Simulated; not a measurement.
The elements of this relaxed trial crystal are hidden behind letters.

```
lattice vectors (Å)
   3.8666    0.0000    0.0000
  -1.9333    3.3486    0.0000
   0.0000    0.0000    6.7612
fractional positions
X 0.6667 0.3333 0.2904
X 0.3333 0.6667 0.7096
Z 0.0000 0.0000 0.0000
Q 0.6667 0.3333 0.6082
Q 0.3333 0.6667 0.3918
```

The calculation used DFT PBE, scalar-relativistic, plane waves, PAW. Cutoff 420 eV, Γ-centred 12×12×6 mesh (5-atom cell), Gaussian smearing of 0.10 eV, no spin polarisation.

```
Space group                                : P-3m1 (No. 164)
Conventional cell                          : a = 3.867 Å, c = 6.761 Å
Volume per atom                            : 17.51 Å³
Density                                    : 6.49 g/cm³
Energy over the elements                   : −0.64 eV/atom
Gap on the 12×12×6 mesh of the 5-atom cell : 0 eV (a metal)
```

Energies are uncorrected and count from the elements' standard states at the same level.

Problem. X is a p-block element of period 5, Z is a p-block element of period 4 and Q is a p-block element of period 2. Which elements are they?

Solution. X = Sn, Z = Ge, Q = O, so the formula is Sn2GeO2. Density times volume gives a mean mass of 6.49 × 17.51/1.6605 = 68.4 u per atom, and this set has 68.4 u. Sn has 1 O at 2.15 Å, 3 O at 2.34 Å and 3 Ge at 2.97 Å; Ge is surrounded by 6 Sn at 2.97 Å; O is surrounded by 1 Sn at 2.15 Å, 3 Sn at 2.34 Å and 3 O at 2.67 Å. Other sets within the hints have nearly the same mass, so mass alone doesn't settle it; this one was computed.

Symmetry constrained the relaxation, so the result can be a saddle point. Another cell of Sn2GeO2 relaxed alike, in I4/mmm, lies 82 meV/atom lower, so this cell isn't the stable form at this level.

Wall time of the runs with 5 atoms in the input, where recorded: PBE single point, 4.3 s; PBE cell relaxation (3 runs), 27 s to 5.9 min each. They ran on one thread of Arm Neoverse V1. Launch command: `dft run input.yaml --threads 1 --pin off --max-ram 2560MiB --backend cpu --events-out ev --progress --plain --runs-dir out`. This isn't a like-for-like benchmark. The hosts were shared, and the program was a development build.
